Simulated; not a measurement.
Level of theory: DFT PBE, scalar-relativistic, plane waves, PAW. Settings: cutoff 420 eV, Γ-centred meshes spaced at most about 0.3 Å⁻¹ (2π included), Gaussian smearing. No spin polarisation in the final relaxations.

Temperature and zero-point effects are left out. All come from trial cells, and lower structures may exist.

Question: Order these relaxed structures of B₂O₃ by energy, lowest first, with the energy over the lowest of them.
1.

```cif
data_structure
_symmetry_space_group_name_H-M 'Cc'
_symmetry_Int_Tables_number 9
_cell_length_a 8.9494
_cell_length_b 8.2513
_cell_length_c 11.3571
_cell_angle_alpha 90.000
_cell_angle_beta 90.256
_cell_angle_gamma 90.000
_cell_volume 838.65
loop_
_atom_site_label
_atom_site_type_symbol
_atom_site_symmetry_multiplicity
_atom_site_Wyckoff_symbol
_atom_site_fract_x
_atom_site_fract_y
_atom_site_fract_z
_atom_site_occupancy
B1 B 4 a 0.37695 0.76783 0.99733 1
B2 B 4 a 0.17195 0.97914 0.00532 1
B3 B 4 a 0.47048 0.43531 0.64928 1
B4 B 4 a 0.48377 0.42998 0.34861 1
O1 O 4 a 0.31426 0.91877 0.00440 1
O2 O 4 a 0.37491 0.67292 0.09753 1
O3 O 4 a 0.43297 0.71589 0.89208 1
O4 O 4 a 0.11307 0.03171 0.10963 1
O5 O 4 a 0.09306 0.97777 0.90051 1
O6 O 4 a 0.91926 0.01561 0.74654 1
```

2.

```cif
data_structure
_symmetry_space_group_name_H-M 'P4_2/mmc'
_symmetry_Int_Tables_number 131
_cell_length_a 6.4146
_cell_length_b 6.4146
_cell_length_c 12.7535
_cell_angle_alpha 90.000
_cell_angle_beta 90.000
_cell_angle_gamma 90.000
_cell_volume 524.77
loop_
_atom_site_label
_atom_site_type_symbol
_atom_site_symmetry_multiplicity
_atom_site_Wyckoff_symbol
_atom_site_fract_x
_atom_site_fract_y
_atom_site_fract_z
_atom_site_occupancy
B1 B 4 j 0.28861 0.00000 0.00000 1
B2 B 4 g 0.00000 0.00000 0.35599 1
O1 O 2 d 0.50000 0.00000 0.00000 1
O2 O 8 o 0.19131 0.00000 0.90419 1
O3 O 2 e 0.00000 0.00000 0.25000 1
```

Answer: 1 (0 meV/atom), 2 (20 meV/atom). Forms: 1 Cc; 2 P4_2/mmc. Counting O atoms around B (those within 1.25 times the shortest such distance or 1.15 times the sum of covalent radii): cell 1 has B 3; cell 2 has B 3.

Cells relaxed within their symmetry can be saddle points. The Cc cell of B2O3 came from shaking the P4_2/mmc one. The part of the Crystallography Open Database at hand lists B2O3 in space groups No. 36, 144, 152; no cell shown has one of them. Some types were kept out of the candidates beforehand, so the set may lack a known form.

Run times: of two of the runs behind this (PBE cell relaxation; inputs of 20 atoms), the shorter needed 1.9 min of wall time and the longer 4.1 min, on one thread of Intel Xeon Platinum 8488C (Sapphire Rapids). Launch command: `dft run input.yaml --threads 1 --pin off --max-ram 2560MiB --backend cpu --events-out ev --progress --plain --runs-dir out`. The hosts were shared, and the program was a development build.
